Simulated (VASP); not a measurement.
# C: transport in the constant relaxation-time approximation

C, Fd-3m (no. 227), 2 atoms in the cell. PBEsol, Boltzmann transport, constant relaxation time; PAW potentials C (PBE set).

Dense mesh (KPOINTS_ELPH): 41 × 41 × 41.

## Input

INCAR:
```
PREC     = Accurate       # precision mode
ENCUT    = 640            # plane-wave cutoff, eV
EDIFF    = 1E-8           # SCF threshold, eV
LREAL    = F              # projectors in reciprocal space
LASPH    = T              # aspherical terms in the spheres
LWAVE    = F              # write WAVECAR
LCHARG   = F              # write CHGCAR
ALGO     = Normal         # electronic algorithm
NELM     = 100            # most SCF steps
ISMEAR   = 0              # smearing method
SIGMA    = 0.01           # smearing width, eV
EFERMI   = MIDGAP       
GGA      = PS             # functional
ELPH_MODE= TRANSPORT    
ELPH_SCATTERING_APPROX= CRTA         
TRANSPORT_RELAXATION_TIME= 1E-14        
ELPH_ISMEAR= -24          
ELPH_SELFEN_TEMPS= 300 500 700 900
ELPH_SELFEN_CARRIER_DEN= -1e19 -1e18 -1e16 1e16 1e18 1e19
TRANSPORT_NEDOS= 5001         
ELPH_FERMI_NEDOS= 5001         
KPAR     = 4            
ELPH_NBANDS= 20            
```

KPOINTS:
```
Automatic mesh
0
Gamma
  17 17 17
  0 0 0
```

KPOINTS_ELPH:
```
Automatic mesh
0
Gamma
  41 41 41
  0 0 0
```

POSCAR:
```
C
1.0
    0.0000000000      1.7833700000      1.7833700000
    1.7833700000      0.0000000000      1.7833700000
    1.7833700000      1.7833700000      0.0000000000
C
2
Direct
    0.7500000000      0.7500000000      0.7500000000
    0.5000000000      0.5000000000      0.5000000000
```

Commands:
```
cat potpaw_PBE.64/C/POTCAR > POTCAR
mpirun -np 4 vasp_std > vasp.out
```

## Result

- Electron mobility at 300 K (cm^2/(V s)): 66
- Hole mobility at 300 K (cm^2/(V s)): 49
- Electrons less holes for that mobility (10^18 cm^-3): 0.01
- Holes less electrons for that mobility (10^18 cm^-3): 0.01
- Seebeck coefficient under electron doping at 300 K (uV/K): -931
- Seebeck coefficient under hole doping at 300 K (uV/K): 902

Transport by carrier density, chemical potential or approximation:

| approximation | T (K) | electrons less holes (cm^-3) | conductivity (S/m) | mobility (cm^2/(V s)) | Seebeck (uV/K) |
|---|---|---|---|---|---|
| CRTA | 300 | -1.00e+19 | 7.66e+03 | 47.8 | 311.6 |
| CRTA | 300 | -1.00e+18 | 786 | 49.1 | 506.1 |
| CRTA | 300 | -1.00e+16 | 7.89 | 49.2 | 902.2 |
| CRTA | 300 | 1.00e+16 | 10.6 | 66 | -930.8 |
| CRTA | 300 | 1.00e+18 | 1.06e+03 | 65.9 | -534.6 |
| CRTA | 300 | 1.00e+19 | 1.04e+04 | 65.1 | -338.3 |

Limits: Conductivity, mobility and heat conductivity scale with the typed relaxation time, here the same at all temperatures, so the change of scattering with temperature is missing; mobilities and Seebeck coefficients hold at a net 1e+16 electrons or 1e+16 holes per cm3, the lowest densities typed.

VASP 6.6.1 took 117 s on 4 cores (Intel Xeon Platinum 8375C @ 2.90GHz (Ice Lake)), a shared host.
